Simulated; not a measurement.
# CrN (F-43m): phonons with PBEsol

Aim: the phonons of CrN with PBEsol.

Program: an electronic-structure code. These are calculated values, not measurements. Logs are shortened: lines on timing, memory, paths and dates and some standing lists are left out, and cuts for length are marked.

## 1. The crystal as given

Symmetry: F-43m, No. 216, cubic system. Conventional cell: a = 4.753 Å, b = 4.753 Å, c = 4.753 Å, α = 90.00°, β = 90.00°, γ = 90.00°. Cr (site symmetry -43m) has 4 N at 2.06 Å as nearest neighbours. N (site symmetry -43m) is surrounded by 4 Cr at 2.06 Å.

The cell comes from a database or a generator and needn't be the stable form of this composition.

## 2. Phonons, PBEsol, collinear spin, ferromagnetic start

File input.yaml:

```yaml
crystal:
  lattice:
    - [0.0, 2.37642005, 2.37642005]
    - [2.37642005, 0.0, 2.37642005]
    - [2.37642005, 2.37642005, 0.0]
  atoms:
    - { symbol: Cr, position: [0.0, 0.0, 0.0], spin: 3.0 }
    - { symbol: "N", position: [0.25, 0.25, 0.25] }
hamiltonian:
  xc: pbesol
  pseudopotentials: { kind: paw }
magnetization:
  spin_polarized: true
kpoints:
  mp_grid: { grid: [7, 7, 7] }
scf:
  occupations: { method: fermi_dirac, width: 0.05 }
phonons:
  method: dfpt
```

Potentials or basis: built-in PAW.

Command:

```sh
dft run input.yaml --threads 2 --pin off --max-ram 5632MiB --backend cpu --events-out ev --progress --plain --runs-dir out
```

Standard output:

```text
Warning: RAYON_NUM_THREADS=2 ignored (pool sized by the plan → 2); use --threads N
zone centre: on kpoints.mp_grid the ground state, and the responses unless they are solved on pairs of k-points, stand on 40 of the mesh's 343 k-points, reduced under 8 symmetry operations, with k and −k counted as one. Each operation leaves every solved displacement unchanged or reverses it
Engine: dft, x86_64-unknown-linux-gnu
Pseudopotentials: kind: paw
Pseudopotential: Cr, paw, valence charge 14, recommended cutoff 420 eV (normal), Cr.paw
Pseudopotential: N, paw, valence charge 5, recommended cutoff 420 eV (normal), N.paw
Functional definition: PBEsol
  exchange = pbesol_x
  correlation = pbesol_c
Crystal: 2 atoms, lattice volume = 26.841 Å³
Basis set: ecut = 420 eV, 531 PW (Γ), exchange–correlation on 48×48×48 points (8 copies of the dense FFT grid, shifted against one another)
Bands: 15, of which v1, the nominal top of the filled ones, is band 10 counted from 1 (9 counted from 0)
Symmetry: 24 space group operations
Space group: F-43m (ITA 216), of the structure as read, at distance tolerance 3.0e-5 Å
Magnetic group: BNS 216.74 (UNI 1576), of the structure as read, at distance tolerance 3.0e-5 Å
k-points: 20 of 343 (time reversal used)
Non-local potential: Cr, projectors of the file, l = 0: 3, l = 1: 2, l = 2: 3, l = 3: 1
Non-local potential: N, projectors of the file, l = 0: 2, l = 1: 2, l = 2: 1
PAW form: soft (Blöchl's): semilocal exchange-correlation on the pseudo side does not see the compensation charge
PAW frozen core: Cr, regenerated for the run's functional, and the local potential with it (the file was generated under x = pbe(κ = 0.804, μ = 0.2195149727645171), c = pbe(β = 0.06672455060314922))
PAW frozen core: N, regenerated for the run's functional, and the local potential with it (the file was generated under x = pbe(κ = 0.804, μ = 0.2195149727645171), c = pbe(β = 0.06672455060314922))
PAW one-centre angular grid: Cr, 590 points (default); XC on 64 Gauss nodes
PAW one-centre angular grid: N, 110 points (default); XC on 64 Gauss nodes
Initial density: superposition of atomic densities (chi_scale 0.1, normalization cell, long waves kept (reshape's long-wave potential 0.00 eV rms))
Starting moments: Σ|m| = 3 μB on 1 of 2 sites
Initial wavefunctions: pseudopotential atomic-orbital guess
Functional: x = pbesol(κ = 0.804, μ = 0.12345679012345678), c = pbesol(β = 0.046)
SCF 1 converged in 11 iterations: F = -3727.866018 eV  dr2 = 1.59e-9
a single point of the input's cell can leave the moments in the input for a lower state (scf.lower_state_search): this run first made a single point of its cell. This run's own SCFs start from the density of the state that the single point found, with the moments in the input. The single point stayed on the moments in the input.
k-points: 40 of 343 (irreducible under 8 space group operations, time reversal used)
Initial density: read from a saved state, or passed on in memory by an earlier SCF of this step, an earlier step, the calling program or the single point that the run made first
Stability of the state it starts from, as read at its close in the collinear treatment: not read negative (Ritz values of 1 − χ₀K, real part plus size of imaginary part, from 0.68 to 0.81, by its mixing steps under the symmetry group of the SCF that read it); its run was given moments
Starting moments: Σ|m| = 3 μB on 1 of 2 sites; this step starts from the density that it was given
iter 1 solved again at ethr=1.84e-8 eV; its pass at ethr=3.10e-3 eV (dr2=3.51e-6 eV) is discarded
SCF iter   1: F=—  HF=-3727.866019 eV  |F-HF|=—  |Δ(HF+E_count)|=         —  Δρ=1.11e-6 (↑9.63e-7 ↓1.11e-6)  dr2=7.51e-11  dr2_m=2.53e-10  M=2.379 μB ∫|m|=2.785 μB  β_m=0.65  ethr=1.84e-8  ⟨swp⟩=3.0  Hψ=8635  notcnv=0
eigensolver tolerance schedule: the retry pair's looser diagonalisation over-reported the residual by 46661.72 of it (diagonalisation noise at 0.38 of the residual, at the tolerance the schedule requests for it); recorded, not acted on — ethr = c·dr2/N_el stays at c = 1.0e-1
preconditioner: auto → none  [metal: Δε(μ)=0.045 eV  Ē_g=9.178 eV  σ=0.050 eV  W_gap=0.22  n_scr=0 (ndim 8)  ℏωp=23.8 eV  f_vac=0.001  D(μ)=1.26/eV (n_scr^D=14)]
SCF iter   2: F=—  HF=-3727.866018 eV  |F-HF|=—  |Δ(HF+E_count)|=   1.02e-6  Δρ=5.79e-7 (↑5.79e-7 ↓5.35e-7)  dr2=5.08e-12  dr2_m=7.41e-11  M=2.379 μB ∫|m|=2.785 μB  β_m=0.65  ethr=1.00e-12  ⟨swp⟩=2.0  Hψ=1980  notcnv=0
SCF iter   3: F=—  HF=-3727.866018 eV  |F-HF|=—  |Δ(HF+E_count)|=  2.41e-11  Δρ=2.83e-7 (↑1.40e-7 ↓2.83e-7)  dr2=1.97e-11  dr2_m=7.82e-12  M=2.379 μB ∫|m|=2.785 μB  β_m=0.60  ethr=1.00e-12  ⟨swp⟩=1.3  Hψ=1271  notcnv=0
SCF iter   4: F=—  HF=-3727.866018 eV  |F-HF|=—  |Δ(HF+E_count)|=  6.37e-12  Δρ=6.89e-8 (↑6.89e-8 ↓2.75e-8)  dr2=3.99e-13  dr2_m=5.53e-13  M=2.379 μB ∫|m|=2.785 μB  β_m=0.55  ethr=1.00e-12  ⟨swp⟩=1.3  Hψ=1289  notcnv=0
SCF iter   5: F=-3727.866018 eV  HF=-3727.866018 eV  |F-HF|=3.64e-12  |Δ(HF+E_count)|=  1.36e-12  Δρ=6.23e-8 (↑6.23e-8 ↓3.61e-8)  dr2=2.60e-12  dr2_m=9.93e-14  M=2.379 μB ∫|m|=2.785 μB  ethr=1.00e-12  ⟨swp⟩=2.8  Hψ=3707  notcnv=0
SCF 2 converged in 5 iterations: F = -3727.866018 eV  dr2 = 2.60e-12
DFPT response loops at Γ: preconditioner auto → Kerker (q_TF=auto, 2.576 Å⁻¹) (partly filled bands, converged f_vac=0.001); β = 1.00, the filter's whole step (`scf.mixing.beta` (0.30) is not read by the response loops under this deck's `scf.mixing.preconditioner`; to damp them name `kerker` or `kerker_dos`, under which they read `scf.mixing.beta`, and type it under 1.00, their step now; both keys bind the ground state too); Broyden in place of MSR1
SCF converged after 5 iterations
Magnetization: 2.3791 μB (10.6896 up, 8.3104 down)
Absolute magnetization: 2.7849 μB (∫|ρ↑−ρ↓|, with the PAW one-centre terms)
Spin contamination: 0.0633 ħ² per cell (⟨S²⟩ above its minimum at these occupations)
Per-site moments (μB) at R_I (Å): [(2.110282564645309, 0.8489415550121079), (-0.18846092370020626, 0.8489415550121079)]
Free energy (F): -3727.866018 eV
Harris-Foulkes:  -3727.866018 eV  (|F-HF|=3.64e-12)
Internal energy: -3727.855648 eV  (E = F + TS)
E sigma→0 (E₀):  -3727.860833 eV
Entropy (-TS):   -0.010371 eV (-5.185 meV/atom)
Fermi energy:    9.968996 eV
--- Per-component energies (eV) ---
  E_band       = -271.039521
  E_kinetic    = 461.719830
  E_local      = -1902.258952  (includes V_loc(G=0)·N_el)
  E_nonlocal   = 126.867528
  E_hartree    = 773.704833
  E_xc         = -193.719286
  E_vxc        = -247.694994  (∫ρ·V_xc dr)
  E_paw        = -1289.359756  (= ΣΔE_a)
  E_vpaw       = -257.083062  (= ΣTr[D̂ρ^β])
  E_aug_tail   = 0.000397  (compensation charges beyond the density's cutoff)
  E_ewald      = -1704.998340
  E_core_change = 0.188098  (= ΣΔE_core)
  E_smearing   = -0.010371  (= −TS)
  E_closure    = 0.000000  (closes the sum)
  Σ components = -3727.866018   (vs F -3727.866018, Δ=0.00e0)
--- Band table (eV; the first three rows and the last of 80) ---
  k-point 0 ↑: bands = ["-63.0773", "-34.4925", "-34.4925", "-34.4925", "-5.0800", "5.3823", "5.3823", "5.3823", "8.4466", "8.4466", "11.4846", "12.8106", "12.8106", "12.8106", "22.8574"]
  k-point 1 ↑: bands = ["-63.0763", "-34.5035", "-34.4942", "-34.4942", "-4.9103", "5.0899", "5.4719", "5.4719", "8.4178", "8.4178", "11.6630", "12.6413", "12.6413", "12.8574", "21.2950"]
  k-point 2 ↑: bands = ["-63.0741", "-34.5280", "-34.4979", "-34.4979", "-4.5146", "4.6729", "5.6406", "5.6406", "8.4714", "8.4714", "10.5956", "12.1780", "12.1780", "14.3182", "19.1683"]
  k-point 39 ↓: bands = ["-60.5178", "-32.0335", "-32.0198", "-32.0023", "-4.0726", "5.2703", "5.9878", "6.6996", "9.5293", "10.8266", "11.6428", "12.0597", "12.8373", "18.1021", "19.9022"]
--- Phonons (Γ-DFPT): 2 representative perturbations + reference, on 40 of 343 k-points (Σ response iterations 6) ---
  k mesh reduced under 8 symmetry operations, with k and −k counted as one. Each operation leaves every solved displacement unchanged or reverses it
  ASR residual: 9.890e-5 → 0.000e0 eV/Å²; symmetrization residual: 1.128e-7 eV/Å²
  ASR residual per site (eV/Å²): 9.89e-5 4.11e-5
  Γ frequencies (cm⁻¹): 0.00 0.00 0.00 397.65 397.65 397.65
  non-analytic LO–TO correction: not included (Born effective charges unavailable; polar crystals: no LO–TO splitting at Γ)
```

Run time: 10 s. Hardware: 2 threads of Intel Xeon at 2.70GHz, shared host; peak memory 0.44 GiB.

Results:

```
Free energy                   : -3727.8660 eV
Band gap on the k mesh        : none (metal or under the smearing width)
Net moment                    : 2.38 μB per cell
Absolute moment               : 2.78 μB per cell
Site moments                  : Cr +2.11; N -0.19 μB
Highest phonon frequency at Γ : 398 cm⁻¹
```

Phonon frequencies in cm⁻¹ (negative: imaginary):
| q point | frequencies |
| --- | --- |
| (0.000, 0.000, 0.000) | 0 0 0 398 398 398 |

Caveat: a cell with one magnetic atom can't hold antiferromagnetic order, which such compounds often take; the PAW data sets come from PBE, with cores solved anew for the run's functional, which leaves a small shift of forces and pressure.
